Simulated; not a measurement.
## Charge transition levels of O started in the widest void in cubic perovskite SrZrO3

Supercell of 41 atoms (a = 8.260 Å, b = 8.260 Å, c = 8.260 Å, α = 90.00°, β = 90.00°, γ = 90.00°), the single k point (¼, ¼, ¼) without its symmetry partners, the program with PAW and plane waves, without spin–orbit coupling. Each charge state was relaxed with PBEsol; other functionals are single points on PBEsol atoms unless said otherwise; where several starts ran, each row takes the lowest. The valence top and gap of the host come from its small cell on a dense mesh, with the band extrema sought between the mesh points, lined up by the mean potential. Energies hold the monopole and alignment terms (assumed dielectric constant 30) and put the Fermi level at the host's valence top.

PBEsol (host gap 3.31 eV):

```tsv
charge	energy less that of q = +1 (eV)	moment (μB)	nearest atoms to the placed atom or the middle of the vacant sites (Å)
+1*	0.000	1.0	O 1.45, Zr 2.30, Zr 2.30, Sr 2.51, Sr 2.57, O 2.76
0	-0.171	0 (no spin)	O 1.46, Zr 2.29, Zr 2.31, Sr 2.48, Sr 2.53, O 2.74
−1	1.333	1.0	O 2.00, Zr 2.16, Zr 2.25, Sr 2.42, Sr 2.44, O 2.60
−2	2.053	0 (no spin)	Zr 2.10, Zr 2.16, O 2.34, Sr 2.34, Sr 2.43, O 2.53
```

(1) Where do the PBEsol transition levels lie? A level (q/q′) is [E(q′) − E(q)]/(q − q′).

HSE06 (atoms relaxed with HSE06) (host gap 4.90 eV):

```csv
charge,energy less that of q = −1 (eV),moment (μB),nearest atoms to the placed atom or the middle of the vacant sites (Å)
−1,0.000,1.0,"O 1.98, Zr 2.17, Zr 2.23, Sr 2.44, Sr 2.44, O 2.59"
−2,1.705,0 (no spin),"Zr 2.10, Zr 2.15, O 2.33, Sr 2.35, Sr 2.42, O 2.54"
```

(2) Where do the HSE06 (atoms relaxed with HSE06) transition levels lie? A level (q/q′) is [E(q′) − E(q)]/(q − q′).

* the charge sits partly or wholly in a band of the host, so this cell can't place a level with this state, and a match or miss with it says little.

A level within a few tenths of an eV of an edge may be shallow, or near the edge only because that functional's gap is too small. A cell of this size at one k point can't place a shallow carrier.

Semilocal functionals tend to spread a hole or an electron that a hybrid traps.

Each state relaxed from few starts and may have missed a lower structure; the structure can change with the charge, also beyond the atoms listed.

The alignment term reaches 0.55 eV here, and the levels are uncertain by a good part of that.

The ideal cubic host may itself distort around the defect, which enters these energies.

By PBEsol the host's top filled band at this k point lies 0.17 eV below the valence top and its lowest empty band 0.68 eV above the conduction edge. A charge in those bands shifts the levels by as much, and the point-charge term doesn't apply to it.

A level outside the gap means that one of its two charge states isn't stable for a Fermi level in the gap, in this cell.

Results:

(1) Among the charges computed, from the valence top: (+1/0) at -0.17 eV (with a starred state), below the gap; (0/−2) at 1.11 eV. The state −1 is never the lowest among those computed.

(2) Among the charges computed, from the valence top: (−1/−2) at 1.71 eV.

In PBEsol the neutral interstitial forms a peroxide with a lattice oxygen, as the O–O distance of 1.46 Å shows. Added electrons enter the antibonding σ* orbital of this pair. The first leaves a stretched three-electron bond at 2.00 Å, in line with the moment of 1.0 μB, and the second fills the orbital and breaks the bond, leaving two closed-shell oxide ions crowded together at 2.34 Å.

This relaxation, with the stronger binding of oxide ions to the surrounding cations, outweighs the repulsion between the added electrons. The centre therefore shows negative-U behaviour and passes directly from neutral to −2 at 1.11 eV, in the lower part of the gap. Among these states it is a deep double acceptor that can take up electrons from donors, not a source of free holes.

HSE06 gives nearly the same O–O distances for −1 and −2, which supports the bonding picture. Without a neutral state, however, its (−1/−2) level can't show whether the singly charged centre is also skipped there.

Wall-clock times: PBEsol single point (6 runs), 0.3 to 4 s each on 2 to 8 threads, plus one NVIDIA GB200 or GB300 GPU for 3 of the runs; HSE06 relaxation (4 runs, 40 to 41 atoms), 5.3 to 34 s each on one NVIDIA GB200 or GB300 GPU, with 8 threads; PBEsol relaxation (4 runs, 41 atoms), 9.4 to 52 s each on 7 to 8 threads, plus one NVIDIA GB200 or GB300 GPU for 3 of the runs; HSE06 single point (4 runs), 3.9 to 65 s each on 2 to 8 threads, plus one NVIDIA GB200 or GB300 GPU for 2 of the runs. They ran on 2 to 8 threads of Arm Neoverse V2 (where recorded), plus one NVIDIA GB200 or GB300 GPU for 12 of the runs. Launch command of the longest: `dft run in.yaml --threads 8 --pin off --max-ram 118750MiB --runs-dir r --events-out ev --progress --plain --backend cuda --devices 0, --max-vram 170GiB`. This isn't a like-for-like benchmark. Some machines were shared with other jobs. The program was a development build.
